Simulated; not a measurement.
Method: DFT PBE, scalar-relativistic, plane waves, PAW. Settings: cutoff 420 eV, Γ-centred meshes spaced at most about 0.3 Å⁻¹ (2π included), Gaussian smearing. No spin polarisation.

Temperature and zero-point effects are left out.

Problem. Which of these relaxed structures of Be₃Zn₂O₅ is the lowest in energy?
A.

```
CELL_PARAMETERS angstrom
-1.45874 1.45874 9.51015
1.45874 -1.45874 9.51015
1.45874 1.45874 -9.51015
ATOMIC_POSITIONS crystal
Be 0.58482 0.58482 0.00000
Be 0.41518 0.41518 0.00000
Be 0.00000 0.00000 0.00000
Zn 0.19109 0.19109 0.00000
Zn 0.80892 0.80892 0.00000
O 0.68448 0.68448 0.00000
O 0.31552 0.31552 0.00000
O 0.91548 0.91548 0.00000
O 0.50000 0.50000 0.00000
O 0.08452 0.08452 0.00000
```

B.

```
CELL_PARAMETERS angstrom
1.37802 0.79560 11.67009
-1.37802 0.79560 11.67009
0.00000 -1.59120 11.67009
ATOMIC_POSITIONS crystal
Be 0.39308 0.39308 0.39308
Be 0.00000 0.00000 0.00000
Be 0.60692 0.60692 0.60692
Zn 0.20532 0.20532 0.20532
Zn 0.79468 0.79468 0.79468
O 0.50000 0.50000 0.50000
O 0.08829 0.08829 0.08829
O 0.69643 0.69643 0.69643
O 0.30357 0.30357 0.30357
O 0.91171 0.91171 0.91171
```

Solution. A. The other, B, lies 11 meV/atom higher. Forms: A I4/mmm; B R-3m. Counting O atoms around Be and Zn (those within 1.25 times the shortest such distance or 1.15 times the sum of covalent radii, 1.27 where that leaves under three; a plus sign parts nearer from farther groups; a slash parts the counts of unlike sites): A has Be 1+1/2, Zn 5+1; B has Be 6, Zn 6. Both come from invented guesses.

Cells relaxed within their symmetry can be saddle points. Some candidate types were left out of the draw beforehand, so a known form may be missing.
